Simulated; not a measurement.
HgClI as a Janus 2H monolayer, relaxed with r2SCAN. The sheet's in-plane cell has a = 4.001 Å, b = 4.001 Å (γ = 120.0°), and its outermost atoms lie 3.52 Å apart along the normal. Around Hg lie 3 Cl at 2.79 Å and 3 I at 3.03 Å; around Cl lie 3 Hg at 2.79 Å; around I lie 3 Hg at 3.03 Å.

```
Hg Cl I
1.0
     4.00113    0.00000    0.00000
    -2.00057    3.46508    0.00000
     0.00000    0.00000   30.28301
Hg Cl I
1 1 1
Direct
  0.33333 0.66667 0.30168
  0.66667 0.33333 0.35313
  0.66667 0.33333 0.23678
```
Periodic in the plane only; c spans the vacuum.

5 runs of a plane-wave code on this cell differ in the functional (and in the settings that go with it). Levels are in eV from each run's valence top; v1 is the last filled band, c1 the first empty one.

Run A, mean stress +2.5 N/m (compression positive):
```
point     v4     v3     v2     v1    c1     c2
    Γ  -3.18  -2.83   0.00   0.00  7.50   9.23
    M  -4.47  -3.81  -1.40  -0.92  7.86  10.86
    K  -4.43  -3.96  -2.65  -1.19  8.50  10.80
```

Run B, mean stress -0.2 N/m (compression positive):
```
point     v4     v3     v2     v1    c1    c2
    Γ  -2.01  -2.01   0.00   0.00  2.42  6.39
    M  -3.35  -2.58  -1.01  -0.68  2.62  6.00
    K  -3.11  -3.04  -1.92  -0.86  3.11  5.89
```

Run C, mean stress 0.0 N/m (compression positive):
```
point     v4     v3     v2     v1    c1    c2
    Γ  -1.75  -1.75   0.00   0.00  1.22  5.62
    M  -2.98  -2.29  -0.89  -0.61  1.36  4.90
    K  -2.84  -2.67  -1.69  -0.76  1.78  4.75
```

Run D, mean stress -2.0 N/m (compression positive):
```
point     v4     v3     v2     v1    c1    c2
    Γ  -1.62  -1.62   0.00   0.00  0.79  4.72
    M  -2.92  -2.19  -0.85  -0.58  0.99  4.31
    K  -2.81  -2.57  -1.65  -0.72  1.43  4.21
```

Run E, mean stress -0.2 N/m (compression positive):
```
point     v4     v3     v2     v1    c1    c2
    Γ  -1.88  -1.88   0.00   0.00  1.76  6.11
    M  -3.15  -2.43  -0.96  -0.64  1.91  5.44
    K  -2.97  -2.84  -1.80  -0.81  2.37  5.30
```

Problem. Match the runs to LDA, r2SCAN, r2SCANh, PBE0, Hartree-Fock.

Solution. A is Hartree-Fock, B is PBE0, C is r2SCAN, D is LDA, E is r2SCANh. In order of the gap: LDA 0.79, r2SCAN 1.22, r2SCANh 1.76, PBE0 2.42, Hartree-Fock 7.50 eV.

These are computed values for a spin-unpolarised cell that may be hypothetical; none is a measurement.

Spin-orbit coupling is left out; in compounds of Pb, Bi, Tl or Hg it can lower a gap by up to about 1 eV, split its edges or invert the bands.

The stress of a hybrid is loosely converged in these runs.

The meshes of the hybrids are coarse, so their gaps aren't converged to the digits shown.

For some runs the program warns that the potential is rough where the density is thin, which bears on empty states near the vacuum.

Cost: 8 timed runs behind this (inputs of 3 atoms) took 7.1 s to 4.1 min of wall time each (median 48 s), on 4 threads of Arm Neoverse V2. Among them: LDA single point, 7.1 s; PBE band structure, 11 s; r2SCAN single point, 21 s; PBE relaxation, 63 s; PBE0 single point, 2.6 min; r2SCANh single point, 4.1 min. Launch command: `dft run input.yaml --threads 4 --pin off --max-ram 5529MiB --backend cpu --events-out ev --progress --plain --runs-dir out`. This isn't a like-for-like benchmark. The hosts were shared, and the program was a development build.
